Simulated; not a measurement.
The base level is DFT PBE, scalar-relativistic, plane waves, PAW. Cutoff 420 eV, Γ-centred meshes of about 0.25 Å⁻¹ or finer for metals and 0.3 Å⁻¹ for insulators (2π included), Gaussian smearing. Collinear spin where magnetic atoms keep a moment.

Structures of Nb2MoN3, relaxed with PBE:

A. (no moments)

```cif
data_structure
_symmetry_space_group_name_H-M 'P-62m'
_symmetry_Int_Tables_number 189
_cell_length_a 5.0835
_cell_length_b 5.0835
_cell_length_c 2.8622
_cell_angle_alpha 90.000
_cell_angle_beta 90.000
_cell_angle_gamma 120.000
_cell_volume 64.06
loop_
_atom_site_label
_atom_site_type_symbol
_atom_site_symmetry_multiplicity
_atom_site_Wyckoff_symbol
_atom_site_fract_x
_atom_site_fract_y
_atom_site_fract_z
_atom_site_occupancy
Nb1 Nb 2 c 0.33333 0.66667 0.00000 1
Mo1 Mo 1 a 0.00000 0.00000 0.00000 1
N1 N 3 g 0.33241 0.00000 0.50000 1
```

B. (no moments)

```cif
data_structure
_symmetry_space_group_name_H-M 'P-6m2'
_symmetry_Int_Tables_number 187
_cell_length_a 2.9391
_cell_length_b 2.9391
_cell_length_c 8.5749
_cell_angle_alpha 90.000
_cell_angle_beta 90.000
_cell_angle_gamma 120.000
_cell_volume 64.15
loop_
_atom_site_label
_atom_site_type_symbol
_atom_site_symmetry_multiplicity
_atom_site_Wyckoff_symbol
_atom_site_fract_x
_atom_site_fract_y
_atom_site_fract_z
_atom_site_occupancy
Nb1 Nb 2 g 0.00000 0.00000 0.66862 1
Mo1 Mo 1 a 0.00000 0.00000 0.00000 1
N1 N 2 h 0.33333 0.66667 0.83751 1
N2 N 1 d 0.33333 0.66667 0.50000 1
```

C. (no moments)

```cif
data_structure
_symmetry_space_group_name_H-M 'P6_3/mmc'
_symmetry_Int_Tables_number 194
_cell_length_a 2.9157
_cell_length_b 2.9157
_cell_length_c 17.2620
_cell_angle_alpha 90.000
_cell_angle_beta 90.000
_cell_angle_gamma 120.000
_cell_volume 127.09
loop_
_atom_site_label
_atom_site_type_symbol
_atom_site_symmetry_multiplicity
_atom_site_Wyckoff_symbol
_atom_site_fract_x
_atom_site_fract_y
_atom_site_fract_z
_atom_site_occupancy
Nb1 Nb 4 f 0.33333 0.66667 0.41774 1
Mo1 Mo 2 c 0.33333 0.66667 0.25000 1
N1 N 2 a 0.00000 0.00000 0.50000 1
N2 N 4 f 0.66667 0.33333 0.32809 1
```

With PBE the energies per atom relative to A are: B +28 meV, C +110 meV.

Question: Does r2SCAN, as single points on these cells at 500 eV, keep the order?

Answer: The order stays A < B < C.

```
cell     group  coarse PBE screen (meV/atom, to 10)  PBE, fine mesh (meV/atom)  r2SCAN at the PBE cell (meV/atom)  r2SCAN pressure (GPa)  gap PBE (eV)  gap r2SCAN (eV)
   A     P-62m                                    0                          0                                  0                   -2.9          0.00             0.00
   B     P-6m2                                   50                         28                                 29                   -2.9          0.00             0.00
   C  P6_3/mmc                                  150                        110                                139                   -2.9          0.00             0.00
```

Energies count from A, gaps are read on the mesh, and pressure is positive in compression.

The k mesh leaves some 4 meV/atom of noise in the energy of each metallic cell. Trial moments fell under 0.15 μB along the way in P-62m, P-6m2 and P6_3/mmc; another start might hold them. With atoms moved at random, A came back. B and C had no clear such test and can be saddle points.

Wall-clock times, where recorded: r2SCAN single point (3 runs, 6 to 12 atoms), 18 to 28 s each on one thread; PBE cell relaxation (6 runs, 6 to 12 atoms), 21 s to 2.2 min each on one thread; PBE phonon run, 7.2 min on 3 threads. They ran on Intel Xeon Platinum 8488C (Sapphire Rapids). Launch command of the longest: `dft run input.yaml --threads 3 --pin off --max-ram 7680MiB --backend cpu --events-out ev --progress --plain --runs-dir out`. The times give a sense of scale, and aren't a controlled comparison. The hosts were shared, so the times are rough. The program was a development build.
